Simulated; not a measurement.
The calculation used DFT PBE, scalar-relativistic, plane waves, PAW. Settings: cutoff 420 eV, Γ-centred meshes spaced at most about 0.3 Å⁻¹, and about 0.25 Å⁻¹ or finer for metals (2π included), Gaussian smearing. Cells run with spin keep no moment; the others have no spin polarisation.

These are static total energies at zero pressure.

Task: Which of these relaxed structures of Re2GeSe3 is the lowest in energy?
A.

Space group P4mm (No. 99). a = 3.035 Å, b = 3.035 Å, c = 13.114 Å, α = 90.00°, β = 90.00°, γ = 90.00°
```csv
atom,site,symmetry,x,y,z
Re,1a,4mm,0.0000,0.0000,0.0092
Re,1b,4mm,0.5000,0.5000,0.4842
Ge,1b,4mm,0.5000,0.5000,0.1403
Se,1a,4mm,0.0000,0.0000,0.6026
Se,1a,4mm,0.0000,0.0000,0.3637
Se,1b,4mm,0.5000,0.5000,0.8999
```

B.

Space group P-3m1 (No. 164). a = 3.116 Å, b = 3.116 Å, c = 13.009 Å, α = 90.00°, β = 90.00°, γ = 120.00°
```tsv
atom	site	symmetry	x	y	z
Re	2d	3m.	0.3333	0.6667	0.6567
Ge	1a	-3m.	0.0000	0.0000	0.0000
Se	2d	3m.	0.3333	0.6667	0.2115
Se	1b	-3m.	0.0000	0.0000	0.5000
```

C.

Space group P-6m2 (No. 187). a = 3.936 Å, b = 3.936 Å, c = 10.429 Å, α = 90.00°, β = 90.00°, γ = 120.00°
```
atom  site  symmetry       x       y       z
  Re    2i       3m. 0.6667  0.3333  0.3832
  Ge    1a      -6m2  0.0000  0.0000  0.0000
  Se    2g       3m. 0.0000  0.0000  0.2663
  Se    1d      -6m2  0.3333  0.6667  0.5000
```

Result: A. The next of these, B, lies 108 meV/atom higher. Counting Ge or Se atoms around Re (for each partner element, those within 1.25 times its shortest distance or 1.15 times the sum of covalent radii, where it is the nearest in units of that sum or under 1.3): A has Re 8; B has Re 6; C has Re 6. All come from invented guesses. Even the lowest of the cells shown lies +0.16 eV/atom against the elements.

Weakly bound directions are ill-defined at this level, which has no dispersion term (P4mm, P-3m1), and this can change margins and order among such cells. Spin–orbit coupling, which can matter for Re, is left out. Cells relaxed within their symmetry can be saddle points. Some types were kept out of the candidates beforehand, so the set may lack a known form.
